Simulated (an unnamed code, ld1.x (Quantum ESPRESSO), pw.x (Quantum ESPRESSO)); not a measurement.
**tantalum: does the TM potential hold in the solid?**

```
Element                 : tantalum (Ta)
Generator               : ld1.x (Quantum ESPRESSO) 7.5
Type                    : norm-conserving Troullier–Martins (Kleinman–Bylander form)
Functional              : LDA (PW92)
Relativity              : scalar-relativistic
Frozen core             : [Xe] 4f14
Valence charge          : 5
Reference configuration : 5d3 6s2 6p0
Partial waves           : 6p (bound, empty): rc 2.22 bohr; 5d (bound): rc 1.85 bohr; 6s (bound): rc 2.95 bohr
Local potential         : the s channel
Core correction         : a·sin(br)/r model core inside 1.15 bohr
```

Crystal test: fcc Ta in pw.x 7.5, no spin, 14³ k-points, Fermi–Dirac smearing 0.01 Ry, cutoffs 50/200 Ry. The lattice is a test structure that the element need not adopt, and mesh and smearing are coarse.

pw.x input:

```
&control
  calculation='scf', prefix='x', pseudo_dir='./', outdir='./tmp', tstress=.true., disk_io='none'
/
&system
  ibrav=0, nat=1, ntyp=1, ecutwfc=50, ecutrho=200, nbnd=9,
  occupations='smearing', smearing='fd', degauss=0.01
/
&electrons
  conv_thr=1e-09, mixing_beta=0.4, electron_maxstep=70
/
ATOMIC_SPECIES
Ta 1.0 Ta.UPF
CELL_PARAMETERS angstrom
  0.00000000 2.07374725 2.07374725
  2.07374725 0.00000000 2.07374725
  2.07374725 2.07374725 0.00000000
ATOMIC_POSITIONS crystal
Ta 0.0000 0.0000 0.0000
K_POINTS automatic
14 14 14 0 0 0
```

```bash
pw.x < Ta.scf.in > Ta.scf.out
```

Q: How does the run end?

A: It converges; the pressure is -323.24 GPa against -0.93 GPa from all-electron LAPW. The largest radius (2.95 bohr) exceeds half the bond length (2.77 bohr), so the spheres overlap, which is one possible source of error among others. The pseudo pressure rises with volume over the whole range, a mechanical instability. Note: ghost state, extra bound levels that the all-electron valence spectrum of the same l lacks: p at -56.7 eV. A true bound ghost makes a file unfit for plane-wave use. A pressure error of this size marks a broken potential; the numbers have no physical meaning. The log shows:

```
     scf convergence threshold =      1.0E-09
     Exchange-correlation= PW
     number of k points=   104  Fermi-Dirac smearing, width (Ry)=  0.0100
     iteration #  1     ecut=    50.00 Ry     beta= 0.40
     total energy              =     -44.08616002 Ry
     estimated scf accuracy    <      11.82305851 Ry
     iteration #  2     ecut=    50.00 Ry     beta= 0.40
     total energy              =     -44.00931957 Ry
     estimated scf accuracy    <       1.40154359 Ry
     iteration #  3     ecut=    50.00 Ry     beta= 0.40
     total energy              =     -44.42480994 Ry
     estimated scf accuracy    <       0.11158351 Ry
     iteration #  4     ecut=    50.00 Ry     beta= 0.40
     total energy              =     -44.46757429 Ry
     estimated scf accuracy    <       0.04066925 Ry
     [... 14 iterations left out ...]
     iteration # 19     ecut=    50.00 Ry     beta= 0.40
     total energy              =     -44.46828665 Ry
     estimated scf accuracy    <       0.00000002 Ry
     iteration # 20     ecut=    50.00 Ry     beta= 0.40
     total energy              =     -44.46828664 Ry
     estimated scf accuracy    <       0.00000002 Ry
     iteration # 21     ecut=    50.00 Ry     beta= 0.40
     total energy              =     -44.46828664 Ry
     estimated scf accuracy    <          5.3E-09 Ry
     iteration # 22     ecut=    50.00 Ry     beta= 0.40
     the Fermi energy is    -4.7083 ev
!    total energy              =     -44.46828664 Ry
     estimated scf accuracy    <          1.4E-11 Ry
     smearing contrib. (-TS)   =      -0.00745762 Ry
     The total energy is F=E-TS. E is the sum of the following terms:
     one-electron contribution =      -2.14047738 Ry
     hartree contribution      =       4.44730394 Ry
     xc contribution           =     -32.14313628 Ry
     ewald contribution        =     -14.62451929 Ry
     convergence has been achieved in  22 iterations
          total   stress  (Ry/bohr**3)                   (kbar)     P=    -3232.40
     Message from routine punch:
     Nothing written, as per user request (disk_io='none')
```

Timing: one of the runs behind this took 1.7 s on one thread of Arm Neoverse V2. The machine was shared, so the time is rough.
